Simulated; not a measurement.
# AlBO3: from the start to rest

Aim: in AlBO3, a borrowed structure type, volume estimated, relax cell and atoms, then read levels, charges and fields where it ends.

All numbers below are computed with an electronic-structure code (DFT, PBEsol, no spin polarisation, plane waves, PAW).

## 1. The system as given

Cell: a = 4.409 Å, b = 4.417 Å, c = 5.194 Å, α = 64.93°, β = 115.17°, γ = 120.02°. First neighbours, in Å of the first eight atoms: Al1: 6 O at 1.85 to 1.98; Al2: 6 O at 1.75 to 1.94; B3: 3 O at 1.32 to 1.48; B4: 3 O at 1.34 to 1.36; O5: 1 B at 1.48, 2 Al at 1.86 to 1.95; O6: 1 B at 1.32, 2 Al at 1.88 to 1.89; O7: 1 B at 1.42, 2 Al at 1.75 to 1.85; O8: 1 B at 1.35, 2 Al at 1.88 to 1.93.

Structure file:

```
Al B O
1.0
     4.40886   -0.00325   -0.00127
    -2.20724    3.82634   -0.00315
    -2.20667    1.27204    4.52667
Al B O
2 2 6
Direct
  0.98750 0.02332 0.98504
  0.48558 0.48178 0.50297
  0.24822 0.76658 0.71727
  0.71609 0.24940 0.22898
  0.91436 0.74975 0.73635
  0.21423 0.45014 0.72108
  0.56766 0.08905 0.72623
  0.02984 0.25087 0.24103
  0.72617 0.55835 0.23871
  0.42650 0.93315 0.24866
```

It starts from an earlier solution of the starting cell (checkpoint.read).

## 2. The relaxation

Contents of input.yaml:

```yaml
crystal:
  lattice:
    - [4.40885719, -0.00324511, -0.00127476]
    - [-2.20723858, 3.82634019, -0.00314775]
    - [-2.20667347, 1.27204236, 4.52666686]
  atoms:
    - { symbol: Al, position: [0.987497, 0.023325, 0.985036] }
    - { symbol: Al, position: [0.485579, 0.481782, 0.502975] }
    - { symbol: B, position: [0.24822, 0.766581, 0.717267] }
    - { symbol: B, position: [0.716089, 0.249397, 0.22898] }
    - { symbol: O, position: [0.914357, 0.74975, 0.736351] }
    - { symbol: O, position: [0.214234, 0.450136, 0.721081] }
    - { symbol: O, position: [0.567663, 0.089049, 0.72623] }
    - { symbol: O, position: [0.029835, 0.250871, 0.241027] }
    - { symbol: O, position: [0.726169, 0.558346, 0.238714] }
    - { symbol: O, position: [0.426503, 0.933149, 0.248663] }
kpoints:
  mp_grid: { grid: [5, 5, 4], shift: [0.5, 0.5, 0.5] }
magnetization:
  spin_polarized: false
scf:
  occupations: { method: fermi_dirac }
  lower_state_search: "off"
hamiltonian:
  pseudopotentials: { kind: paw }
  xc: pbesol
basis:
  ecutwfc: 420
  fft_grid_basis: typed
relax:
  max_steps: 80
  cell: { p_target: 0.0 }
output:
  forces: true
  stress: true
  eigenvalues: true
  populations: true
  elf: true
  write_potential: true
  volumetric_format: npy
  dos:
    e_range: [-12, 8]
    de: 0.05
    projected: { site_lists: { Al: [Al], B: [B], O: [O] } }
  write_density: true
  bader: false
checkpoint:
  read: saved_state
```

Launch:

```sh
dft run input.yaml --threads 2 --pin off --max-ram 2560MiB --backend cpu --events-out ev --progress --plain --runs-dir out
```

Log:

```text
Warning: checkpoint.read: basis.xc_grid differs: saved 1, current 2 (points along each axis for each point of the dense box; where the key is left out runs that use forces, runs that use the stress, dielectric runs by a finite field, finite-displacement phonons, runs of phonons.displacement_patterns under a GGA or a meta-GGA, phonons by method: dfpt, dielectric runs by the response, runs on support functions, runs on PAW files under a meta-GGA or a hybrid on one, runs at kind: all_electron or under a hybrid on a GGA, runs under a text's formulas of a gradient, and runs on PAW files that evaluate rPW86 or Becke's exchange or LYP's correlation can take a finer level, which can go by the root key accuracy; a number is taken as typed: the saved number, typed, holds this deck to the state's level, where the deck is accepted there); the SCF iterates at this deck's level from the saved density; a trajectory continued from that state goes on on another energy surface; basis.xc_grid: 1, typed and accepted, keeps it on the saved one
Warning: RAYON_NUM_THREADS=2 ignored (pool sized by the plan → 2); use --threads N
Engine: dft, aarch64-unknown-linux-gnu
Pseudopotentials: kind: paw
Pseudopotential: Al, paw, valence charge 3, recommended cutoff 420 eV (normal), Al.paw
Pseudopotential: B, paw, valence charge 3, recommended cutoff 420 eV (normal), B.paw
Pseudopotential: O, paw, valence charge 6, recommended cutoff 420 eV (normal), O.paw
Functional definition: PBEsol
  exchange = pbesol_x
  correlation = pbesol_c
Crystal: 10 atoms, lattice volume = 76.342 Å³
Basis set: ecut = 420 eV, 1505 PW (Γ), exchange–correlation on 60×60×72 points (8 copies of the dense FFT grid, shifted against one another)
Bands: 34, of which v1, the nominal top of the filled ones, is band 24 counted from 1 (23 counted from 0)
Symmetry: 1 space group operations
Space group: P1 (ITA 1), of the structure as read, at distance tolerance 4.2e-5 Å
k-points: 50 of 100 (time reversal used)
Non-local potential: Al, projectors of the file, l = 0: 2, l = 1: 2, l = 2: 1
Non-local potential: B, projectors of the file, l = 0: 2, l = 1: 2, l = 2: 1
Non-local potential: O, projectors of the file, l = 0: 2, l = 1: 2, l = 2: 1
PAW form: soft (Blöchl's): semilocal exchange-correlation on the pseudo side does not see the compensation charge
PAW frozen core: Al, regenerated for the run's functional, and the local potential with it (the file was generated under x = pbe(κ = 0.804, μ = 0.2195149727645171), c = pbe(β = 0.06672455060314922))
PAW frozen core: B, regenerated for the run's functional, and the local potential with it (the file was generated under x = pbe(κ = 0.804, μ = 0.2195149727645171), c = pbe(β = 0.06672455060314922))
PAW frozen core: O, regenerated for the run's functional, and the local potential with it (the file was generated under x = pbe(κ = 0.804, μ = 0.2195149727645171), c = pbe(β = 0.06672455060314922))
PAW one-centre angular grid: Al, 110 points (default); XC on 64 Gauss nodes
PAW one-centre angular grid: B, 110 points (default); XC on 64 Gauss nodes
PAW one-centre angular grid: O, 110 points (default); XC on 64 Gauss nodes
Initial density: read from a saved state, or passed on in memory by an earlier SCF of this step, an earlier step, the calling program or the single point that the run made first
Initial wavefunctions: pseudopotential atomic-orbital guess
Functional: x = pbesol(κ = 0.804, μ = 0.12345679012345678), c = pbesol(β = 0.046)
iter 1 solved again at ethr=1.84e-7 eV; its pass at ethr=3.10e-3 eV (dr2=8.84e-5 eV) is discarded
SCF iter   1: F=—  HF=-4731.093239 eV  |F-HF|=—  |Δ(HF+E_count)|=         —  Δρ=9.01e-4  dr2=7.88e-5  ethr=1.84e-7  ⟨swp⟩=3.2  Hψ=13331  notcnv=0
preconditioner: auto → Resta (q_TF=auto, 2.525 Å⁻¹)  ε∞=3.7  [insulator: Δε(μ)=5.601 eV  Ē_g=18.063 eV  σ=0.100 eV  W_gap=1.00  n_scr=20 (ndim 8)  ℏωp=29.4 eV  f_vac=0.000  D(μ)=0.00/eV (n_scr^D=0)  ε∞_Penn≈3.7]
SCF iter   2: F=—  HF=-4731.093825 eV  |F-HF|=—  |Δ(HF+E_count)|=   5.86e-4  Δρ=4.62e-4  dr2=2.19e-5  ethr=1.64e-7  ⟨swp⟩=2.0  Hψ=2533  notcnv=0
SCF iter   3: F=—  HF=-4731.094033 eV  |F-HF|=—  |Δ(HF+E_count)|=   2.08e-4  Δρ=8.25e-5  dr2=3.19e-6  ethr=4.57e-8  ⟨swp⟩=2.6  Hψ=2931  notcnv=0
SCF iter   4: F=—  HF=-4731.094033 eV  |F-HF|=—  |Δ(HF+E_count)|=   2.63e-7  Δρ=2.36e-5  dr2=1.23e-7  ethr=6.65e-9  ⟨swp⟩=2.1  Hψ=2580  notcnv=0
SCF iter   5: F=-4731.094034 eV  HF=-4731.094034 eV  |F-HF|=8.57e-9  |Δ(HF+E_count)|=   4.07e-7  Δρ=8.00e-6  dr2=2.80e-8  ethr=2.08e-10  ⟨swp⟩=10.2  Hψ=10151  notcnv=0
SCF 1 converged in 5 iterations: F = -4731.094034 eV  dr2 = 2.80e-8
relax step   1: F+E_penalty+E_count = -4731.09403378 eV  Δ(F+E_penalty+E_count) = +0.000e0 eV  max|allowed force component| = 3.362e0 eV/Å  Δτ_max = 0.0000 Å  P = +11.577 GPa  Ω = 76.342 Å³  (5 SCF iters, dr2 threshold 1.00e-7 eV, accepted)
Crystal: 10 atoms, lattice volume = 77.882 Å³
Basis set: ecut = 420 eV, 1521 PW (Γ), exchange–correlation on 60×60×72 points (8 copies of the dense FFT grid, shifted against one another)
Initial density: handed on by an earlier stage of this run
Initial wavefunctions: those handed on with the density
iter 1 solved again at ethr=2.01e-4 eV; its pass at ethr=3.10e-3 eV (dr2=9.65e-2 eV) is discarded
SCF iter   1: F=—  HF=-4731.747547 eV  |F-HF|=—  |Δ(HF+E_count)|=         —  Δρ=1.33e-2  dr2=9.69e-2  ethr=2.01e-4  ⟨swp⟩=2.0  Hψ=8893  notcnv=0
preconditioner: auto → Resta (q_TF=auto, 2.517 Å⁻¹)  ε∞=3.6  [insulator: Δε(μ)=5.732 eV  Ē_g=17.915 eV  σ=0.100 eV  W_gap=1.00  n_scr=20 (ndim 8)  ℏωp=29.2 eV  f_vac=0.000  D(μ)=0.00/eV (n_scr^D=0)  ε∞_Penn≈3.6]
SCF iter   2: F=—  HF=-4731.721349 eV  |F-HF|=—  |Δ(HF+E_count)|=   2.62e-2  Δρ=6.27e-3  dr2=1.99e-2  ethr=2.01e-4  ⟨swp⟩=2.1  Hψ=2599  notcnv=0
SCF iter   3: F=—  HF=-4731.715841 eV  |F-HF|=—  |Δ(HF+E_count)|=   5.51e-3  Δρ=1.51e-3  dr2=1.21e-3  ethr=4.15e-5  ⟨swp⟩=2.0  Hψ=2545  notcnv=0
SCF iter   4: F=—  HF=-4731.715629 eV  |F-HF|=—  |Δ(HF+E_count)|=   2.12e-4  Δρ=4.25e-4  dr2=1.26e-4  ethr=2.53e-6  ⟨swp⟩=2.0  Hψ=2651  notcnv=0
SCF iter   5: F=—  HF=-4731.715624 eV  |F-HF|=—  |Δ(HF+E_count)|=   5.15e-6  Δρ=1.93e-4  dr2=1.99e-5  ethr=2.61e-7  ⟨swp⟩=2.5  Hψ=2692  notcnv=0
SCF iter   6: F=—  HF=-4731.715620 eV  |F-HF|=—  |Δ(HF+E_count)|=   3.87e-6  Δρ=4.39e-5  dr2=1.12e-6  ethr=4.14e-8  ⟨swp⟩=2.0  Hψ=2628  notcnv=0
SCF iter   7: F=-4731.715620 eV  HF=-4731.715620 eV  |F-HF|=1.27e-9  |Δ(HF+E_count)|=   1.75e-7  Δρ=7.29e-6  dr2=3.51e-8  ethr=2.08e-9  ⟨swp⟩=11.4  Hψ=11934  notcnv=0
SCF 2 converged in 7 iterations: F = -4731.715620 eV  dr2 = 3.51e-8
relax step   2: F+E_penalty+E_count = -4731.71561993 eV  Δ(F+E_penalty+E_count) = -6.216e-1 eV  max|allowed force component| = 2.215e0 eV/Å  Δτ_max = 0.0784 Å  P = +4.243 GPa  Ω = 77.882 Å³  energy of the carried Pulay correction = -1.011e-2 eV  (7 SCF iters, dr2 threshold 1.00e-6 eV, accepted)
Crystal: 10 atoms, lattice volume = 79.915 Å³
Basis set: ecut = 420 eV, 1559 PW (Γ), exchange–correlation on 60×60×72 points (8 copies of the dense FFT grid, shifted against one another)
iter 1 solved again at ethr=2.54e-4 eV; its pass at ethr=3.10e-3 eV (dr2=1.22e-1 eV) is discarded
SCF iter   1: F=—  HF=-4731.990720 eV  |F-HF|=—  |Δ(HF+E_count)|=         —  Δρ=1.39e-2  dr2=1.22e-1  ethr=2.54e-4  ⟨swp⟩=2.4  Hψ=8862  notcnv=0
preconditioner: auto → Resta (q_TF=auto, 2.506 Å⁻¹)  ε∞=3.6  [insulator: Δε(μ)=5.881 eV  Ē_g=17.736 eV  σ=0.100 eV  W_gap=1.00  n_scr=20 (ndim 8)  ℏωp=28.8 eV  f_vac=0.000  D(μ)=0.00/eV (n_scr^D=0)  ε∞_Penn≈3.6]
SCF iter   2: F=—  HF=-4731.957005 eV  |F-HF|=—  |Δ(HF+E_count)|=   3.37e-2  Δρ=6.38e-3  dr2=2.52e-2  ethr=2.54e-4  ⟨swp⟩=2.5  Hψ=2951  notcnv=0
SCF iter   3: F=—  HF=-4731.949828 eV  |F-HF|=—  |Δ(HF+E_count)|=   7.18e-3  Δρ=2.25e-3  dr2=2.91e-3  ethr=5.26e-5  ⟨swp⟩=2.0  Hψ=2529  notcnv=0
SCF iter   4: F=—  HF=-4731.949209 eV  |F-HF|=—  |Δ(HF+E_count)|=   6.19e-4  Δρ=5.49e-4  dr2=2.77e-4  ethr=6.06e-6  ⟨swp⟩=2.0  Hψ=2565  notcnv=0
SCF iter   5: F=—  HF=-4731.949170 eV  |F-HF|=—  |Δ(HF+E_count)|=   3.84e-5  Δρ=2.68e-4  dr2=4.21e-5  ethr=5.78e-7  ⟨swp⟩=2.5  Hψ=2715  notcnv=0
SCF iter   6: F=—  HF=-4731.949160 eV  |F-HF|=—  |Δ(HF+E_count)|=   1.05e-5  Δρ=6.00e-5  dr2=2.58e-6  ethr=8.77e-8  ⟨swp⟩=2.0  Hψ=2588  notcnv=0
SCF iter   7: F=-4731.949160 eV  HF=-4731.949160 eV  |F-HF|=3.93e-8  |Δ(HF+E_count)|=   2.89e-7  Δρ=1.05e-5  dr2=8.70e-8  ethr=2.08e-9  ⟨swp⟩=12.0  Hψ=12754  notcnv=0
SCF 3 converged in 7 iterations: F = -4731.949160 eV  dr2 = 8.70e-8
relax step   3: F+E_penalty+E_count = -4731.94915970 eV  Δ(F+E_penalty+E_count) = -2.335e-1 eV  max|allowed force component| = 1.744e-1 eV/Å  Δτ_max = 0.0745 Å  P = -0.945 GPa  Ω = 79.915 Å³  energy of the carried Pulay correction = -2.315e-2 eV  (7 SCF iters, dr2 threshold 1.00e-6 eV, accepted)
Crystal: 10 atoms, lattice volume = 79.140 Å³
Basis set: ecut = 420 eV, 1555 PW (Γ), exchange–correlation on 60×60×72 points (8 copies of the dense FFT grid, shifted against one another)
iter 1 solved again at ethr=1.65e-5 eV; its pass at ethr=3.10e-3 eV (dr2=7.92e-3 eV) is discarded
SCF iter   1: F=—  HF=-4731.969270 eV  |F-HF|=—  |Δ(HF+E_count)|=         —  Δρ=4.33e-3  dr2=8.40e-3  ethr=1.65e-5  ⟨swp⟩=2.0  Hψ=8593  notcnv=0
preconditioner: auto → Resta (q_TF=auto, 2.510 Å⁻¹)  ε∞=3.6  [insulator: Δε(μ)=5.936 eV  Ē_g=17.814 eV  σ=0.100 eV  W_gap=1.00  n_scr=20 (ndim 8)  ℏωp=28.9 eV  f_vac=0.000  D(μ)=0.00/eV (n_scr^D=0)  ε∞_Penn≈3.6]
SCF iter   2: F=—  HF=-4731.967271 eV  |F-HF|=—  |Δ(HF+E_count)|=   2.00e-3  Δρ=2.22e-3  dr2=2.16e-3  ethr=1.65e-5  ⟨swp⟩=2.0  Hψ=2585  notcnv=0
SCF iter   3: F=—  HF=-4731.966800 eV  |F-HF|=—  |Δ(HF+E_count)|=   4.71e-4  Δρ=5.60e-4  dr2=1.79e-4  ethr=4.50e-6  ⟨swp⟩=2.8  Hψ=2992  notcnv=0
SCF iter   4: F=—  HF=-4731.966757 eV  |F-HF|=—  |Δ(HF+E_count)|=   4.26e-5  Δρ=1.34e-4  dr2=9.38e-6  ethr=3.74e-7  ⟨swp⟩=2.0  Hψ=2586  notcnv=0
SCF iter   5: F=—  HF=-4731.966760 eV  |F-HF|=—  |Δ(HF+E_count)|=   2.28e-6  Δρ=4.85e-5  dr2=1.26e-6  ethr=2.08e-9  ⟨swp⟩=12.5  Hψ=13120  notcnv=0
SCF iter   6: F=-4731.966760 eV  HF=-4731.966760 eV  |F-HF|=3.15e-8  |Δ(HF+E_count)|=   1.90e-7  Δρ=1.43e-5  dr2=1.08e-7  ethr=2.08e-9  ⟨swp⟩=9.7  Hψ=11314  notcnv=0
SCF 4 converged in 6 iterations: F = -4731.966760 eV  dr2 = 1.08e-7
relax step   4: F+E_penalty+E_count = -4731.96675951 eV  Δ(F+E_penalty+E_count) = -1.760e-2 eV  max|allowed force component| = 1.096e-1 eV/Å  Δτ_max = 0.0250 Å  P = -0.031 GPa  Ω = 79.140 Å³  energy of the carried Pulay correction = -1.822e-2 eV  (6 SCF iters, dr2 threshold 1.00e-6 eV, accepted)
Crystal: 10 atoms, lattice volume = 79.237 Å³
Basis set: ecut = 420 eV, 1563 PW (Γ), exchange–correlation on 60×60×72 points (8 copies of the dense FFT grid, shifted against one another)
iter 1 solved again at ethr=3.77e-6 eV; its pass at ethr=3.10e-3 eV (dr2=1.81e-3 eV) is discarded
SCF iter   1: F=—  HF=-4731.972742 eV  |F-HF|=—  |Δ(HF+E_count)|=         —  Δρ=2.20e-3  dr2=1.79e-3  ethr=3.77e-6  ⟨swp⟩=2.0  Hψ=9232  notcnv=0
preconditioner: auto → Resta (q_TF=auto, 2.510 Å⁻¹)  ε∞=3.6  [insulator: Δε(μ)=5.935 eV  Ē_g=17.811 eV  σ=0.100 eV  W_gap=1.00  n_scr=20 (ndim 8)  ℏωp=28.9 eV  f_vac=0.000  D(μ)=0.00/eV (n_scr^D=0)  ε∞_Penn≈3.6]
```

(Part 1 of 2 ends here.)

The run behind this (10 atoms in its input) needed 68 s of wall time on 2 threads of Arm Neoverse V1, with a peak memory of 0.39 GiB. The host was shared, so the time is rough. The program was a development build.
